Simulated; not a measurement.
An ordered 4-atom cell of Rb2ICl on the rocksalt lattice (R-3m), relaxed with r2SCAN: 5 runs in a PAW code, each a calculation of independent-particle optics. The symmetry is R-3m (No. 166, trigonal); a = 4.929 Å, c = 24.405 Å in the conventional setting, 42.79 Å³ an atom. Cl is surrounded by 6 Rb at 3.37 Å; I is surrounded by 6 Rb at 3.64 Å; Rb is surrounded by 3 Cl at 3.37 Å and 3 I at 3.64 Å. Note: simulated data, non-magnetic, for a generated structure that need not be the stable one.

```
CELL_PARAMETERS angstrom
2.46441 1.42283 8.13513
-2.46441 1.42283 8.13513
0.00000 -2.84566 8.13513
ATOMIC_POSITIONS crystal
Cl 0.00000 0.00000 0.00000
I 0.50000 0.50000 0.50000
Rb 0.25967 0.25967 0.25967
Rb 0.74033 0.74033 0.74033
```

On meshes this coarse, single peaks can be features of the mesh. No local fields, no excitons; the zone sum runs over the cells of the mesh, and ε∞ includes the bands left out of the spectrum. Up to four peaks are listed, those above 15 % of the tallest and inside the complete range; the four can differ from row to row. Rows marked drawn have settings drawn at random (some not listed).

```tsv
functional	k mesh	broadening (eV)	scissors (eV)	range (eV)	settings	direct gap on the mesh before scissors (eV)	ε∞ xx	ε∞ yy	ε∞ zz	complete up to (eV)	tallest peaks of mean ε₂ (eV)
PBE	6×6×6	0.1	0.00	0–18	chosen	3.79	2.90	2.90	2.93	18.0	5.90 6.45 7.10 8.00
LDA	6×6×6	0.1	0.00	0–18	chosen	3.38	3.04	3.04	3.07	18.0	5.75 6.15 6.80 7.85
PBE	6×6×6	0.1	1.01 (to HSE06)	0–18	chosen	3.79	2.70	2.70	2.73	18.0	6.95 7.45 8.15 9.00
LDA	4×4×4	0.25	0.30	0–10	drawn	3.38	2.96	2.96	2.99	10.0	6.40 8.20
r2SCAN	4×4×4	0.05	0.00	0.5–10	drawn	4.34	2.71	2.71	2.74	10.0	6.40 7.00 7.80 8.80
```

No spin-orbit coupling is included; it can move band edges with weight on the heavy atoms by tenths of an eV.

Time and hardware: 5 timed runs behind this (inputs of 4 atoms) took 59 s to 3 min of wall time each (median 2.5 min), on 4 threads of Arm Neoverse N1. Launch command: `dft run input.yaml --threads 4 --pin off --max-ram 3686MiB --backend cpu --events-out ev --progress --plain --runs-dir out`. The hosts were shared, so the times are rough. The program was a development build.
